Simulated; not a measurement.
# ThI3 (ReO3 type): equation of state

Aim: the bulk modulus of ThI3 (ReO3 type) from energies at several volumes around the relaxed one. The cell was built by placing the elements on the sites of a structure type; the runs don't test whether it is the stable form.

Program: an electronic-structure code. Level of theory: DFT PBEsol, scalar-relativistic, plane waves, PAW. These are calculated values, not measurements.

### Step 1. The system as given

It takes space group Pm-3m (No. 221, cubic). The conventional cell has a = 6.090 Å, b = 6.090 Å, c = 6.090 Å, α = 90.00°, β = 90.00°, γ = 90.00°. Around Th (site symmetry m-3m) lie 6 I at 3.05 Å. Around I (site symmetry 4/mmm) lie 2 Th at 3.05 Å.

Structure file:

```
Th I
1.0
     6.09048    0.00000    0.00000
     0.00000    6.09048    0.00000
     0.00000    0.00000    6.09048
Th I
1 3
Direct
  0.00000 0.00000 0.00000
  0.50000 0.00000 0.00000
  0.00000 0.00000 0.50000
  0.00000 0.50000 0.00000
```

An earlier run at PBEsol left this cell at 56.480 Å³/atom and -0.02 GPa (6×6×6 mesh).

Volume factors to run: 0.980, 1.020, 0.960, 1.040.

### Step 2. At 0.980 of the relaxed volume

Contents of input.yaml:

```yaml
crystal:
  lattice:
    - [6.0496014123, 0.0, 0.0]
    - [0.0, 6.0496014123, 0.0]
    - [0.0, 0.0, 6.0496014123]
  atoms:
    - { symbol: Th, position: [0.0, 0.0, 0.0] }
    - { symbol: I, position: [0.5, 0.0, 0.0] }
    - { symbol: I, position: [0.0, 0.0, 0.5] }
    - { symbol: I, position: [0.0, 0.5, 0.0] }
basis:
  ecutwfc: 420
  ecutrho_ratio: 4
kpoints:
  mp_grid: { grid: [6, 6, 6] }
hamiltonian:
  xc: pbesol
scf:
  occupations: { method: gaussian, width: 0.05 }
output:
  forces: true
  stress: true
  eigenvalues: true
```

Command:

```sh
dft run input.yaml --threads 4 --pin off --max-ram 4096MiB --backend cpu --events-out ev --progress --plain --runs-dir out
```

After this run come: Scaling the volume by 1.020; Volume × 0.960; Volume × 1.040.

What does the calculation give? Wanted: V0; B0; B0′; scatter of the fit.

The runs gave:

| quantity | value |
| --- | --- |
| V0 | 56.440 Å³/atom |
| B0 | 29 GPa |
| B0′ | 4.9 |
| scatter of the fit | 0.000 meV/atom |

**Reading.** A third-order Birch–Murnaghan fit puts the minimum at 56.44 Å³/atom with a bulk modulus of 29 GPa, which is soft. One per cent of compression takes about 0.29 GPa. These are values at 0 K without zero-point motion. Spin–orbit coupling is left out, though the cell holds Th; in elements this heavy it can shift levels and gaps by tenths of an eV. Spin polarisation wasn't allowed in this run.

Time and hardware: 5 of the runs behind this (PBEsol single point; inputs of 4 atoms) took 6 to 29 s of wall time each (median 6.2 s), on 4 threads of Arm Neoverse N1. The hosts were shared, so the times are rough. The program was a development build.
